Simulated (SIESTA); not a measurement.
Runs of SIESTA 5.4.2 on GaF. The structure is tetragonal, space group P4/mmm (No. 123). Conventional cell: a = 2.888 Å, b = 2.888 Å, c = 3.916 Å, α = 90.00°, β = 90.00°, γ = 90.00°. Ga (site symmetry 4/mmm) has 8 F at 2.83 Å and 4 Ga at 2.89 Å as nearest neighbours. Around F (site symmetry 4/mmm) lie 8 Ga at 2.83 Å and 4 F at 2.89 Å. The cell was built by a generator and needn't be a form met in nature.

```tsv
task	cell	k mesh	force tolerance	broadening (eV)	window from (eV)	window to (eV)	energy points	gap on the mesh (eV)	pressure (GPa)
relaxation of cell and atoms	relaxed	7 × 7 × 5	0.02 eV/Å	-	-	-	-	2.02	0.0
electrostatic potential	relaxed by the run before	6 × 6 × 6	-	-	-	-	-	0.76	(a)
band structure	relaxed by the run before	7 × 7 × 5	-	-	-	-	-	-	0.0
density of states	relaxed by the run before	7 × 7 × 5	-	0.2 eV	-10 eV	10 eV	301	2.02	0.0
```

Alike in all rows: level RPBE; potentials or basis PseudoDojo 0.4 standard (PBE files), DZP (energy shift 0.002 Ry; radii capped at 9.5 bohr); no spin polarisation; smearing fermi-dirac 0.05 eV; grid cutoff 800 Ry; energy shift 0.002 Ry.

Problem. Fill in the values left out.

Solution. (a) 0.3.

Caveats: semicore shells carry a single zeta, which can move pressures by several GPa and volumes by a few percent; the potentials were made for another functional, which shifts forces and pressure; the basis of atomic orbitals isn't converged, which shifts pressures, moduli and gaps; an odd mesh through Γ misses points on the zone boundary, where band edges often lie (some runs).

A k mesh can miss the band edges, and the runs leave out spin-orbit coupling on Ga.

Time and hardware: 4 timed runs behind this (inputs of 2 atoms) took 64 s to 7.4 min of wall time each, on one thread of Intel Xeon Platinum 8581C (Emerald Rapids). Among them: RPBE band structure, 65 s; RPBE cell relaxation, 7.4 min. This isn't a like-for-like benchmark. The hosts were shared with other jobs, which can slow a run.
